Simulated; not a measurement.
**Sc6As: competing structures**

Level of theory: DFT PBE, scalar-relativistic, plane waves, PAW. All cells share a 420 eV cutoff and Γ-centred k meshes spaced at most about 0.3 Å⁻¹ (about 0.25 or finer for metals, 2π included). Spin is collinear in cells that carry moments; the others ran without spin or lost their moments.

Energies over the elements count from the elements' standard structures at the same level, with no fitted energy shifts.

All energies are static (0 K, no zero-point motion). The comparison covers the computed candidates alone. The k mesh leaves some 4 meV/atom of noise in the energy of each metallic cell. The reference form of As is held partly by dispersion forces, which this level lacks. Another magnetic order may lie lower.

Invented guesses were relaxed alike, and ends that match in structure, energy and magnetic state were merged. ΔE counts from the first row. Coordination counts Sc atoms around As (those within 1.25 times the shortest such distance or 1.15 times the sum of covalent radii; a plus sign parts nearer from farther groups).

| # | reached from | type and space group | atoms | Å³/atom | coordination | ΔE (meV/atom) | gap on mesh (eV) | moments |
| --- | --- | --- | --- | --- | --- | --- | --- | --- |
| 1 | a cell proposed by chemical analogy | I4/mcm (No. 140) | 14 | 23.4 | As 8 | 0 | 0.00 | none |
| 2 | a cell proposed by chemical analogy | P-3m1 (No. 164) | 7 | 24.5 | As 6 | 22 | 0.00 | parallel, 0.2 μB |
| 3 | a cell proposed by chemical analogy | P6_3/m (No. 176) | 14 | 22.3 | As 12 | 28 | 0.00 | none |
| 4 | Ti6O type (P-31m) | P-31m (No. 162) | 7 | 24.7 | As 6 | 51 | 0.00 | none |
| 5 | random cell | P6/mmm (No. 191) | 7 | 23.8 | As 2+6 | 143 | 0.00 | none |

The lowest: Space group I4/mcm (No. 140), tetragonal, a = 11.126 Å, c = 5.289 Å. Sc on a site of symmetry m2m is surrounded by 2 Sc at 3.10 Å and 11 Sc at 3.38–3.58 Å; around Sc on a site of symmetry m lie 2 As at 2.82 Å, 4 Sc at 3.10–3.17 Å and 7 Sc at 3.38–3.52 Å; As has 2 As at 2.64 Å and 8 Sc at 2.82 Å. Its energy over the elements is −0.28 eV/atom. Whether it is stable depends on the other phases of the system, which aren't compared here. An observed structure of this formula, if there is one, may be missing.

Space group I4/mcm (No. 140). a = 11.126 Å, b = 11.126 Å, c = 5.289 Å, α = 90.00°, β = 90.00°, γ = 90.00°
```json
{"atom": "Sc", "site": "8h", "symmetry": "m.2m", "x": "0.8912", "y": "0.3912", "z": "0.5000"}
{"atom": "Sc", "site": "16k", "symmetry": "m..", "x": "0.9036", "y": "0.7979", "z": "0.5000"}
{"atom": "As", "site": "4a", "symmetry": "422", "x": "0.0000", "y": "0.0000", "z": "0.7500"}
```

The second: Space group P-3m1 (No. 164), trigonal, a = 3.479 Å, c = 16.338 Å. Around Sc on its first site lie 6 Sc at 3.21–3.22 Å and 6 Sc at 3.48 Å; Sc on its second site is surrounded by 3 As at 2.63 Å and 9 Sc at 3.37–3.48 Å; around Sc on its third site lie 12 Sc at 3.21–3.48 Å; around As lie 6 Sc at 2.63 Å. Counting Sc atoms around As, the first has As 8 and the second has As 6. Cells relaxed within their symmetry can be saddle points.

```
CELL_PARAMETERS angstrom
3.47930 0.00000 0.00000
-1.73965 3.01317 0.00000
0.00000 0.00000 16.33800
ATOMIC_POSITIONS crystal
Sc 0.33333 0.66667 0.42301
Sc 0.66667 0.33333 0.57699
Sc 0.33333 0.66667 0.10395
Sc 0.66667 0.33333 0.89605
Sc 0.33333 0.66667 0.73049
Sc 0.66667 0.33333 0.26951
As 0.00000 0.00000 0.00000
```

Some types were kept out of the candidates beforehand, so the set may lack a known form.
